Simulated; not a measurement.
# CuO (P6_3mc): settings compared

The runs below take CuO through band structure, with PBE, PBE+U.

All numbers are computed with an electronic-structure code; they aren't measurements. Logs are shortened: lines on timing, memory, paths and dates and some standing lists are left out, and cuts for length are marked.

## 1. The structure

The structure is hexagonal, space group P6_3mc (No. 186). The conventional cell has a = 3.288 Å, b = 3.288 Å, c = 5.385 Å, α = 90.00°, β = 90.00°, γ = 120.00°. Cu (site symmetry 3m) has 4 O at 2.01 to 2.02 Å as nearest neighbours. Around O (site symmetry 3m) lie 4 Cu at 2.01 to 2.02 Å.

Measurements of this composition are mostly on another form, of space group No. 15.

## 2. Band structure, PBE

File input.yaml:

```yaml
crystal:
  lattice:
    - [3.28802443, 0.0, 0.0]
    - [-1.64401221, 2.84751268, 0.0]
    - [0.0, 0.0, 5.38502486]
  atoms:
    - { symbol: Cu, position: [0.6666666667, 0.3333333333, 0.0] }
    - { symbol: Cu, position: [0.3333333333, 0.6666666667, 0.5] }
    - { symbol: O, position: [0.6666666667, 0.3333333333, 0.6252] }
    - { symbol: O, position: [0.3333333333, 0.6666666667, 0.1252] }
hamiltonian:
  xc: pbe
  pseudopotentials: { kind: paw }
kpoints:
  mp_grid: { grid: [9, 9, 5] }
  band_path:
    path:
      - [[0.0, 0.0, 0.0], [0.5, 0.0, 0.0], [0.3333333333, 0.3333333333, 0.0], [0.0, 0.0, 0.0], [0.0, 0.0, 0.5], [0.5, 0.0, 0.5], [0.3333333333, 0.3333333333, 0.5], [0.0, 0.0, 0.5]]
      - [[0.5, 0.0, 0.5], [0.5, 0.0, 0.0]]
      - [[0.3333333333, 0.3333333333, 0.0], [0.3333333333, 0.3333333333, 0.5]]
    npoints: 14
scf:
  occupations: { method: fermi_dirac, width: 0.05 }
  n_extra_bands: 10
output:
  forces: true
  stress: true
  eigenvalues: true
  fatbands: true
```

Potentials or basis: built-in PAW.

The run is started by

```console
dft run input.yaml --threads 2 --pin off --max-ram 5632MiB --backend cpu --events-out ev --progress --plain --runs-dir out
```

Output:

```text
Warning: RAYON_NUM_THREADS=2 ignored (pool sized by the plan → 2); use --threads N
scf.n_extra_bands = 10 over 25 filled bands (N_el = 50.0): the run solves 35 bands
Engine: dft, aarch64-unknown-linux-gnu
Pseudopotentials: kind: paw
Pseudopotential: Cu, paw, valence charge 19, recommended cutoff 420 eV (normal), Cu.paw
Pseudopotential: O, paw, valence charge 6, recommended cutoff 420 eV (normal), O.paw
Functional definition: PBE
  parameter kappa = 0.804
  parameter beta = 0.06672455060314922
  exchange = pbe_x(kappa = kappa, mu = beta*pi^2/3)
  correlation = pbe_c(beta = beta)
Crystal: 4 atoms, lattice volume = 50.418 Å³
Basis set: ecut = 420 eV, 989 PW (Γ), exchange–correlation on 48×48×72 points (8 copies of the dense FFT grid, shifted against one another)
Bands: 35, of which v1, the nominal top of the filled ones, is band 25 counted from 1 (24 counted from 0)
Symmetry: 12 space group operations
Space group: P63mc (ITA 186), of the structure as read, at distance tolerance 3.7e-5 Å
k-points: 36 of 405 (time reversal used)
Non-local potential: Cu, projectors of the file, l = 0: 3, l = 1: 2, l = 2: 3, l = 3: 1
Non-local potential: O, projectors of the file, l = 0: 2, l = 1: 2, l = 2: 1
PAW form: soft (Blöchl's): semilocal exchange-correlation on the pseudo side does not see the compensation charge
PAW one-centre angular grid: Cu, 590 points (default); XC on 64 Gauss nodes
PAW one-centre angular grid: O, 110 points (default); XC on 64 Gauss nodes
Initial density: superposition of atomic densities (neutral atoms: chi_scale 0, normalization atom), corrected by the library's trained network
Initial wavefunctions: pseudopotential atomic-orbital guess
Functional: x = pbe(κ = 0.804, μ = 0.2195149727645171), c = pbe(β = 0.06672455060314922)
SCF iter   1: F=—  HF=-14381.798630 eV  |F-HF|=—  |Δ(HF+E_count)|=         —  Δρ=8.07e-3  dr2=2.89e-2  ethr=1.77e-3  ⟨swp⟩=5.2  Hψ=4729  notcnv=0  defer=11
preconditioner: auto → LDOS  [metal: Δε(μ)=0.013 eV  Ē_g=13.969 eV  σ=0.050 eV  W_gap=0.07  n_scr=22 (ndim 8)  ℏωp=30.5 eV  f_vac=0.110  D(μ)=6.42/eV (n_scr^D=98)  β→1.0]
SCF iter   2: F=—  HF=-14381.796577 eV  |F-HF|=—  |Δ(HF+E_count)|=   2.05e-3  Δρ=6.44e-3  dr2=1.64e-2  ethr=5.78e-5  ⟨swp⟩=2.0  Hψ=1776  notcnv=0  defer=99
SCF iter   3: F=—  HF=-14381.795076 eV  |F-HF|=—  |Δ(HF+E_count)|=   1.50e-3  Δρ=3.22e-3  dr2=4.85e-3  ethr=3.28e-5  ⟨swp⟩=2.2  Hψ=1491  notcnv=0  defer=99
SCF iter   4: F=—  HF=-14381.795332 eV  |F-HF|=—  |Δ(HF+E_count)|=   2.56e-4  Δρ=3.86e-3  dr2=4.77e-3  ethr=9.69e-6  ⟨swp⟩=2.2  Hψ=1781  notcnv=0  defer=99
SCF iter   5: F=—  HF=-14381.794234 eV  |F-HF|=—  |Δ(HF+E_count)|=   1.10e-3  Δρ=3.70e-4  dr2=4.24e-5  ethr=9.55e-6  ⟨swp⟩=2.0  Hψ=1508  notcnv=0  defer=99
SCF iter   6: F=—  HF=-14381.794381 eV  |F-HF|=—  |Δ(HF+E_count)|=   1.47e-4  Δρ=9.57e-5  dr2=2.71e-6  ethr=8.49e-8  ⟨swp⟩=2.2  Hψ=1834  notcnv=0  defer=99
SCF iter   7: F=-14381.794381 eV  HF=-14381.794381 eV  |F-HF|=7.57e-8  |Δ(HF+E_count)|=   3.51e-7  Δρ=1.66e-5  dr2=7.47e-8  ethr=2.00e-10  ⟨swp⟩=7.0  Hψ=6296  notcnv=0
SCF 1 converged in 7 iterations: F = -14381.794381 eV  dr2 = 7.47e-8
NSCF: frozen V_eff on 129 k-points
SCF converged after 7 iterations
Free energy (F): -14381.794381 eV
Harris-Foulkes:  -14381.794381 eV  (|F-HF|=7.57e-8)
Internal energy: -14381.743599 eV  (E = F + TS)
E sigma→0 (E₀):  -14381.768990 eV
Entropy (-TS):   -0.050783 eV (-12.696 meV/atom)
Fermi energy:    8.333912 eV
--- Per-component energies (eV) ---
  E_band       = -1009.463292
  E_kinetic    = 934.967059
  E_local      = -10648.971690  (includes V_loc(G=0)·N_el)
  E_nonlocal   = 881.097164
  E_hartree    = 4604.034886
  E_xc         = -320.451404
  E_vxc        = -411.025433  (∫ρ·V_xc dr)
  E_paw        = -3641.181443  (= ΣΔE_a)
  E_vpaw       = -973.630195  (= ΣTr[D̂ρ^β])
  E_aug_tail   = 0.005529  (compensation charges beyond the density's cutoff)
  E_ewald      = -6191.243701
  E_smearing   = -0.050783  (= −TS)
  E_closure    = 0.000000  (closes the sum)
  Σ components = -14381.794381   (vs F -14381.794381, Δ=0.00e0)
--- Forces (eV/Å), atoms counted from 1 ---
  atom   1  Cu     0.00000000    -0.00000000    -0.07422959
  atom   2  Cu    -0.00000000     0.00000000    -0.07422959
  atom   3  O     -0.00000000     0.00000000     0.07426718
  atom   4  O      0.00000000     0.00000000     0.07426718
  max |Σ_I F_I| component: 7.52e-5 eV/Å
--- Stress (GPa, compression-positive) ---
       -9.588413       0.000000      -0.000000
        0.000000      -9.588413       0.000000
       -0.000000       0.000000      -8.199892
  P = ⅓ Tr σ = -9.1256 GPa (-91.256 kbar)
--- Band table (eV; the first three rows and the last of 36) ---
  k-point 0: bands = ["-103.5710", "-103.5707", "-60.9566", "-60.9566", "-60.9559", "-60.9559", "-60.9308", "-60.9265", "-9.9799", "-9.4314", "2.9182", "3.9936", "3.9936", "4.0077", "4.1849", "4.1849", "6.3953", "6.3953", "6.6597", "6.6597", "6.7521", "8.3578", "8.3578", "8.9668", "9.0735", "9.0735", "9.2500", "13.9530", "16.0256", "21.7675", "21.7675", "22.3392", "22.8455", "22.8455", "24.9891"]
  k-point 1: bands = ["-103.5710", "-103.5708", "-60.9566", "-60.9566", "-60.9560", "-60.9560", "-60.9304", "-60.9269", "-9.9295", "-9.4857", "2.9687", "3.8390", "4.0054", "4.0054", "4.1592", "4.1592", "6.4279", "6.4279", "6.6442", "6.6442", "6.9481", "8.4236", "8.4236", "8.4964", "9.0044", "9.0044", "9.9674", "13.3782", "16.5922", "21.1894", "21.7723", "21.7723", "22.6100", "22.6100", "25.4509"]
  k-point 2: bands = ["-103.5710", "-103.5708", "-60.9564", "-60.9564", "-60.9562", "-60.9562", "-60.9293", "-60.9280", "-9.7955", "-9.6261", "3.1509", "3.4769", "4.0422", "4.0422", "4.1007", "4.1007", "6.5073", "6.5073", "6.5914", "6.5914", "7.4253", "7.9758", "8.6005", "8.6005", "8.8232", "8.8232", "11.0642", "12.2704", "17.7747", "19.3502", "21.8738", "21.8738", "22.1771", "22.1771", "26.1822"]
  k-point 35: bands = ["-103.5707", "-103.5707", "-60.9589", "-60.9589", "-60.9587", "-60.9583", "-60.9282", "-60.9282", "-9.3040", "-9.3040", "3.3535", "3.3535", "3.7237", "3.7298", "4.5646", "4.5646", "6.2964", "6.3608", "6.7185", "6.7185", "6.9736", "6.9736", "7.1248", "7.3970", "7.9148", "7.9148", "16.2975", "16.3070", "16.4638", "16.4638", "17.3575", "17.3575", "22.8835", "24.2065", "24.2065"]
```

Run time: 12 s. Hardware: 2 threads of Arm Neoverse V1, shared host; peak memory 0.36 GiB.

Results:

- Free energy: -14381.7944 eV
- Pressure: -9.1 GPa
- Largest force: 0.074 eV/Å
- Band gap on the k mesh: none (metal or under the smearing width)

Forces in eV/Å, atoms in the order of the input:
```
Cu   0.000  0.000 -0.074
Cu   0.000  0.000 -0.074
O    0.000  0.000  0.074
O    0.000  0.000  0.074
```

Levels at the corners of the path, in eV from the Fermi level:
| point | band 23 | band 24 | band 25 | band 26 | band 27 | band 28 | band 29 | band 30 |
| --- | --- | --- | --- | --- | --- | --- | --- | --- |
| Γ | 0.02 | 0.63 | 0.74 | 0.74 | 0.92 | 5.62 | 7.69 | 13.43 |
| M | -1.15 | -1.03 | -0.16 | 0.02 | 5.91 | 6.83 | 7.76 | 8.96 |
| K | -1.25 | -0.60 | -0.59 | -0.59 | 7.73 | 7.73 | 7.96 | 7.98 |
| Γ | 0.02 | 0.63 | 0.74 | 0.74 | 0.92 | 5.62 | 7.69 | 13.43 |
| A | 0.38 | 0.38 | 0.38 | 0.38 | 3.33 | 3.33 | 10.18 | 10.18 |
| L | -0.46 | -0.46 | -0.44 | -0.44 | 6.00 | 6.00 | 8.23 | 8.23 |
| H | -1.08 | -1.08 | -0.40 | -0.40 | 7.97 | 7.97 | 8.27 | 8.27 |
| A | 0.38 | 0.38 | 0.38 | 0.38 | 3.33 | 3.33 | 10.18 | 10.18 |
| L | -0.46 | -0.46 | -0.44 | -0.44 | 6.00 | 6.00 | 8.23 | 8.23 |
| M | -1.15 | -1.03 | -0.16 | 0.02 | 5.91 | 6.83 | 7.76 | 8.96 |
| K | -1.25 | -0.60 | -0.59 | -0.59 | 7.73 | 7.73 | 7.96 | 7.98 |
| H | -1.08 | -1.08 | -0.40 | -0.40 | 7.97 | 7.97 | 8.27 | 8.27 |

Caveat: the pressure holds a Pulay correction of +0.6 GPa for the finite cutoff; the run has no spin polarisation; semilocal functionals often make such compounds metallic where correlation or magnetic order opens a gap, which also shifts bond lengths. With open d or f shells a metallic result of PBE can be an artefact of self-interaction; +U or a hybrid may open a gap.

## 3. Band structure, PBE+U

input.yaml: that of step 2 with these lines changed.

```diff
@@ -13,2 +13,3 @@
   pseudopotentials: { kind: paw }
+  hubbard: { sites: [{ species: Cu, l: d, u_eff: 1.0 }] }
 kpoints:
@@ -28,2 +29,6 @@
   eigenvalues: true
-  fatbands: true
+  fatbands: false
+  write_density: true
+  write_potential: true
+  elf: true
+  volumetric_format: npy
```

Potentials or basis: built-in PAW.

The run is started by

```console
dft run input.yaml --threads 2 --pin off --max-ram 5632MiB --backend cpu --events-out ev --progress --plain --runs-dir out
```

Output:

```text
Warning: RAYON_NUM_THREADS=2 ignored (pool sized by the plan → 2); use --threads N
Cu: projections on atomic orbitals take those of the free atom [Ne] 3s2 3p6 3d10 4s1, of charge +0.00 (hamiltonian.pseudopotentials.projection_atoms); the dataset's partial waves leave at most 2.0e-6 of an orbital's norm unspanned inside its sphere
O: projections on atomic orbitals take those of the free atom [He] 2s2 2p4, of charge +0.00 (hamiltonian.pseudopotentials.projection_atoms); the dataset's partial waves leave at most 1.9e-8 of an orbital's norm unspanned inside its sphere
scf.n_extra_bands = 10 over 25 filled bands (N_el = 50.0): the run solves 35 bands
Engine: dft, aarch64-unknown-linux-gnu
Pseudopotentials: kind: paw
Pseudopotential: Cu, paw, valence charge 19, recommended cutoff 420 eV (normal), Cu.paw
Pseudopotential: O, paw, valence charge 6, recommended cutoff 420 eV (normal), O.paw
Functional definition: PBE
  parameter kappa = 0.804
  parameter beta = 0.06672455060314922
  exchange = pbe_x(kappa = kappa, mu = beta*pi^2/3)
  correlation = pbe_c(beta = beta)
Crystal: 4 atoms, lattice volume = 50.418 Å³
Basis set: ecut = 420 eV, 989 PW (Γ), exchange–correlation on 48×48×72 points (8 copies of the dense FFT grid, shifted against one another)
Bands: 35, of which v1, the nominal top of the filled ones, is band 25 counted from 1 (24 counted from 0)
Symmetry: 12 space group operations
Space group: P63mc (ITA 186), of the structure as read, at distance tolerance 3.7e-5 Å
k-points: 36 of 405 (time reversal used)
Non-local potential: Cu, projectors of the file, l = 0: 3, l = 1: 2, l = 2: 3, l = 3: 1
Non-local potential: O, projectors of the file, l = 0: 2, l = 1: 2, l = 2: 1
PAW form: soft (Blöchl's): semilocal exchange-correlation on the pseudo side does not see the compensation charge
PAW one-centre angular grid: Cu, 590 points (default); XC on 64 Gauss nodes
PAW one-centre angular grid: O, 110 points (default); XC on 64 Gauss nodes
Initial density: superposition of atomic densities (chi_scale 0.1, normalization cell, long waves of neutral atoms under a Hubbard term (reshape's long-wave potential 0.00 eV rms, cloud 1.98 Å wide))
Initial wavefunctions: pseudopotential atomic-orbital guess
Functional: x = pbe(κ = 0.804, μ = 0.2195149727645171), c = pbe(β = 0.06672455060314922)
iter 1 solved again at ethr=1.91e-3 eV; its pass at ethr=3.10e-3 eV (dr2=9.53e-1 eV) is discarded
SCF iter   1: F=—  HF=-14381.081245 eV  |F-HF|=—  |Δ(HF+E_count)|=         —  Δρ=5.75e-2  dr2=9.63e-1  ethr=1.91e-3  ⟨swp⟩=1.2  Hψ=6184  notcnv=0
preconditioner: auto → LDOS  [metal: Δε(μ)=0.028 eV  Ē_g=14.456 eV  σ=0.050 eV  W_gap=0.14  n_scr=22 (ndim 8)  ℏωp=30.5 eV  f_vac=0.056  D(μ)=5.65/eV (n_scr^D=84)  β→1.0]
SCF iter   2: F=—  HF=-14381.563839 eV  |F-HF|=—  |Δ(HF+E_count)|=   4.83e-1  Δρ=8.29e-2  dr2=1.60e0  ethr=1.91e-3  ⟨swp⟩=2.3  Hψ=2518  notcnv=0
SCF iter   3: F=—  HF=-14381.226746 eV  |F-HF|=—  |Δ(HF+E_count)|=   3.37e-1  Δρ=3.59e-2  dr2=2.40e-1  ethr=1.91e-3  ⟨swp⟩=2.2  Hψ=2228  notcnv=0  defer=98
SCF iter   4: F=—  HF=-14381.274109 eV  |F-HF|=—  |Δ(HF+E_count)|=   4.74e-2  Δρ=2.28e-2  dr2=1.42e-1  ethr=4.80e-4  ⟨swp⟩=2.0  Hψ=1716  notcnv=0  defer=98
SCF iter   5: F=—  HF=-14381.258847 eV  |F-HF|=—  |Δ(HF+E_count)|=   1.53e-2  Δρ=1.11e-2  dr2=1.88e-2  ethr=2.85e-4  ⟨swp⟩=2.0  Hψ=1739  notcnv=0  defer=98
SCF iter   6: F=—  HF=-14381.262396 eV  |F-HF|=—  |Δ(HF+E_count)|=   3.55e-3  Δρ=4.67e-3  dr2=2.91e-3  ethr=3.76e-5  ⟨swp⟩=2.0  Hψ=2341  notcnv=0  defer=103
SCF iter   7: F=—  HF=-14381.264778 eV  |F-HF|=—  |Δ(HF+E_count)|=   2.38e-3  Δρ=1.57e-3  dr2=5.38e-4  ethr=5.82e-6  ⟨swp⟩=2.0  Hψ=1952  notcnv=0  defer=103
SCF iter   8: F=—  HF=-14381.264925 eV  |F-HF|=—  |Δ(HF+E_count)|=   1.47e-4  Δρ=9.77e-4  dr2=3.24e-4  ethr=1.08e-6  ⟨swp⟩=1.0  Hψ=1157  notcnv=0  defer=103
SCF iter   9: F=—  HF=-14381.264918 eV  |F-HF|=—  |Δ(HF+E_count)|=   6.84e-6  Δρ=4.51e-4  dr2=7.50e-5  ethr=6.47e-7  ⟨swp⟩=1.0  Hψ=1157  notcnv=0  defer=103
SCF iter  10: F=—  HF=-14381.264943 eV  |F-HF|=—  |Δ(HF+E_count)|=   2.49e-5  Δρ=1.64e-4  dr2=7.65e-6  ethr=1.50e-7  ⟨swp⟩=1.0  Hψ=1159  notcnv=0  defer=103
SCF iter  11: F=—  HF=-14381.264948 eV  |F-HF|=—  |Δ(HF+E_count)|=   4.63e-6  Δρ=5.58e-5  dr2=6.26e-7  ethr=1.53e-8  ⟨swp⟩=2.2  Hψ=1653  notcnv=0  defer=103
SCF iter  12: F=—  HF=-14381.264948 eV  |F-HF|=—  |Δ(HF+E_count)|=   4.47e-7  Δρ=4.16e-5  dr2=4.87e-7  ethr=1.25e-9  ⟨swp⟩=2.0  Hψ=1913  notcnv=0  defer=103
SCF iter  13: F=—  HF=-14381.264948 eV  |F-HF|=—  |Δ(HF+E_count)|=   2.93e-9  Δρ=2.47e-5  dr2=1.65e-7  ethr=9.74e-10  ⟨swp⟩=2.1  Hψ=1437  notcnv=0  defer=103
SCF iter  14: F=-14381.264948 eV  HF=-14381.264948 eV  |F-HF|=5.75e-8  |Δ(HF+E_count)|=   8.68e-9  Δρ=1.45e-5  dr2=6.68e-8  ethr=2.00e-10  ⟨swp⟩=11.1  Hψ=7842  notcnv=0
SCF 1 converged in 14 iterations: F = -14381.264948 eV  dr2 = 6.68e-8
NSCF: frozen V_eff on 129 k-points
SCF converged after 14 iterations
Free energy (F): -14381.264948 eV
Harris-Foulkes:  -14381.264948 eV  (|F-HF|=5.75e-8)
Internal energy: -14381.215913 eV  (E = F + TS)
E sigma→0 (E₀):  -14381.240430 eV
Entropy (-TS):   -0.049036 eV (-12.259 meV/atom)
Fermi energy:    8.150313 eV
--- Per-component energies (eV) ---
  E_band       = -1014.110924
  E_kinetic    = 935.484010
  E_local      = -10655.522349  (includes V_loc(G=0)·N_el)
  E_nonlocal   = 883.488646
  E_hartree    = 4609.722729
  E_xc         = -320.303555
  E_vxc        = -410.829109  (∫ρ·V_xc dr)
  E_hubbard    = 0.516493  (on-site DFT+U / exact-exchange correction)
  E_vhub       = -8.408442  (the Hubbard potential's part of the band-sum identity)
  E_paw        = -3643.363709  (= ΣΔE_a)
  E_vpaw       = -977.765869  (= ΣTr[D̂ρ^β])
  E_aug_tail   = 0.005524  (compensation charges beyond the density's cutoff)
  E_ewald      = -6191.243701
  E_smearing   = -0.049036  (= −TS)
  E_closure    = 0.000000  (closes the sum)
  Σ components = -14381.264948   (vs F -14381.264948, Δ=0.00e0)
--- Forces (eV/Å), atoms counted from 1 ---
  atom   1  Cu     0.00000000    -0.00000000    -0.07310546
  atom   2  Cu    -0.00000000     0.00000000    -0.07310546
  atom   3  O      0.00000000    -0.00000000     0.07317661
  atom   4  O     -0.00000000     0.00000000     0.07317661
  max |Σ_I F_I| component: 1.42e-4 eV/Å
--- Stress (GPa, compression-positive) ---
       -9.226821       0.000000      -0.000000
        0.000000      -9.226821      -0.000000
       -0.000000      -0.000000      -7.702350
  P = ⅓ Tr σ = -8.7187 GPa (-87.187 kbar)
--- Band table (eV; the first three rows and the last of 36) ---
  k-point 0: bands = ["-103.4261", "-103.4259", "-60.8166", "-60.8166", "-60.8160", "-60.8160", "-60.7876", "-60.7833", "-10.0364", "-9.5054", "2.8785", "3.8028", "3.8028", "3.8126", "4.0001", "4.0001", "6.0292", "6.0292", "6.3112", "6.3112", "6.4712", "8.1784", "8.1784", "8.8016", "8.9121", "8.9121", "9.2473", "13.9582", "16.0042", "21.7849", "21.7849", "22.3530", "22.8577", "22.8577", "25.0026"]
  k-point 1: bands = ["-103.4261", "-103.4259", "-60.8166", "-60.8166", "-60.8160", "-60.8160", "-60.7872", "-60.7837", "-9.9871", "-9.5576", "2.9104", "3.6601", "3.8146", "3.8146", "3.9733", "3.9733", "6.0635", "6.0635", "6.2939", "6.2939", "6.6839", "8.2468", "8.2468", "8.3441", "8.8418", "8.8418", "9.9380", "13.3736", "16.5811", "21.2019", "21.7894", "21.7894", "22.6229", "22.6229", "25.4628"]
  k-point 2: bands = ["-103.4260", "-103.4259", "-60.8164", "-60.8164", "-60.8162", "-60.8162", "-60.7862", "-60.7848", "-9.8567", "-9.6926", "3.0518", "3.3345", "3.8519", "3.8519", "3.9122", "3.9122", "6.1473", "6.1473", "6.2366", "6.2366", "7.1963", "7.7854", "8.4293", "8.4293", "8.6573", "8.6573", "11.0437", "12.2568", "17.7746", "19.3580", "21.8899", "21.8899", "22.1916", "22.1916", "26.1919"]
  k-point 35: bands = ["-103.4258", "-103.4258", "-60.8190", "-60.8190", "-60.8187", "-60.8184", "-60.7851", "-60.7851", "-9.3815", "-9.3815", "3.2604", "3.2604", "3.5749", "3.6158", "4.4227", "4.4227", "5.9760", "6.0354", "6.4069", "6.4069", "6.6892", "6.6892", "6.8555", "7.1640", "7.7164", "7.7164", "16.2964", "16.2980", "16.4667", "16.4667", "17.3522", "17.3522", "22.8809", "24.2190", "24.2190"]
Occupation matrices written to <dir>
```

Wall time 11 s (2 threads of Arm Neoverse V1, shared host); peak memory 0.45 GiB.

What came out:

```yaml
Free_energy: -14381.2649 eV
Pressure: -8.7 GPa
Largest_force: 0.073 eV/Å
Band_gap_on_the_k_mesh: none (metal or under the smearing width)
```

Forces in eV/Å, atoms in the order of the input:
```
Cu   0.000  0.000 -0.073
Cu   0.000  0.000 -0.073
O    0.000  0.000  0.073
O    0.000  0.000  0.073
```

Levels at the corners of the path, in eV from the Fermi level:
```
point  band 24  band 25  band 26  band 27  band 28  band 29
    Γ     0.65     0.76     0.76     1.10     5.81     7.85
    M    -1.07    -0.18     0.02     6.09     7.00     7.96
    K    -0.63    -0.63    -0.62     7.91     7.91     8.16
    Γ     0.65     0.76     0.76     1.10     5.81     7.85
    A     0.39     0.39     0.39     3.50     3.50    10.37
    L    -0.48    -0.45    -0.45     6.18     6.18     8.39
    H    -1.14    -0.41    -0.41     8.15     8.15     8.47
    A     0.39     0.39     0.39     3.50     3.50    10.37
    L    -0.48    -0.45    -0.45     6.18     6.18     8.39
    M    -1.07    -0.18     0.02     6.09     7.00     7.96
    K    -0.63    -0.63    -0.62     7.91     7.91     8.16
    H    -1.14    -0.41    -0.41     8.15     8.15     8.47
```

Eigenvalues of the final occupation matrices:
| site | spin | trace | eigenvalues |
| --- | --- | --- | --- |
| site 1 | 1 | 4.72 | 0.91 0.91 0.93 0.98 0.98 |
| site 2 | 1 | 4.72 | 0.91 0.91 0.93 0.98 0.98 |

Caveat: the pressure holds a Pulay correction of +0.6 GPa for the finite cutoff; the run has no spin polarisation; U without spin polarisation on a metal has little footing.

[end of part 1 of 2]
